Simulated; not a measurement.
The cell is CSiFF (chair-type functionalised monolayer); cell and atoms were relaxed with r2SCAN. The sheet's in-plane cell has a = 3.138 Å, b = 3.138 Å (γ = 120.0°), and its outermost atoms lie 3.58 Å apart along the normal. C has 1 F at 1.43 Å; Si has 1 F at 1.59 Å; F has 1 C at 1.43 Å; F has 1 Si at 1.59 Å.

```
CELL_PARAMETERS angstrom
3.13764 0.00000 0.00000
-1.56882 2.71727 0.00000
0.00000 0.00000 30.39587
ATOMIC_POSITIONS crystal
C 0.33333 0.66667 0.33711
Si 0.66667 0.33333 0.31865
F 0.33333 0.66667 0.38415
F 0.66667 0.33333 0.26648
```
Two periodic directions, a and b.

The questions ask for values computed with a plane-wave code on this geometry. Simulation only: spin-unpolarised, and no claim that this is the phase found in nature.

Given (12×12×1 mesh): The PBE gap is direct at Γ: 1.94 eV.

Problem. Estimate the gap with r2SCAN on 12×12×1.

Solution. With r2SCAN the gap is 2.34 eV and direct, at Γ. The gap differs by +0.40 eV from PBE's.

Problem. What does HSE06 give for the gap (6×6×1 mesh)?

Solution. The HSE06 gap is direct at Γ: 3.36 eV. The gap differs by +1.42 eV from PBE's.

Problem. What does PBE0 give for the gap (6×6×1 mesh)?

Solution. PBE0 gives a direct gap of 4.12 eV at Γ. The gap differs by +2.18 eV from PBE's.

Problem. How does the gap change from PBE to Hartree-Fock (6×6×1)?

Solution. With Hartree-Fock the gap is 11.03 eV and direct, at Γ. The gap differs by +9.09 eV from PBE's.

Problem. Order these levels by the gap that they give, smallest first.
A. HSE06
B. PBE
C. PBE0
D. r2SCAN
E. LDA
F. r2SCAN0
G. Hartree-Fock

Solution. E (1.72 eV), B (1.94 eV), D (2.34 eV), A (3.36 eV), C (4.12 eV), F (4.34 eV), G (11.03 eV).

The meshes of the hybrids are coarse, so their gaps aren't converged to the digits shown.

For some runs the program warns that the potential is rough where the density is thin, which bears on empty states near the vacuum.

Time and hardware: 9 timed runs behind this (inputs of 4 atoms) took 3.3 s to 1.7 min of wall time each (median 25 s), on 4 threads of Arm Neoverse V2. Among them: LDA single point, 3.3 s; PBE band structure, 4.3 s; PBE relaxation, 22 s; r2SCAN relaxation, 25 s; HSE06 single point, 64 s; r2SCAN0 single point, 1.7 min. Launch command: `dft run input.yaml --threads 4 --pin off --max-ram 5529MiB --backend cpu --events-out ev --progress --plain --runs-dir out`. This isn't a like-for-like benchmark. The hosts were shared, and the program was a development build.
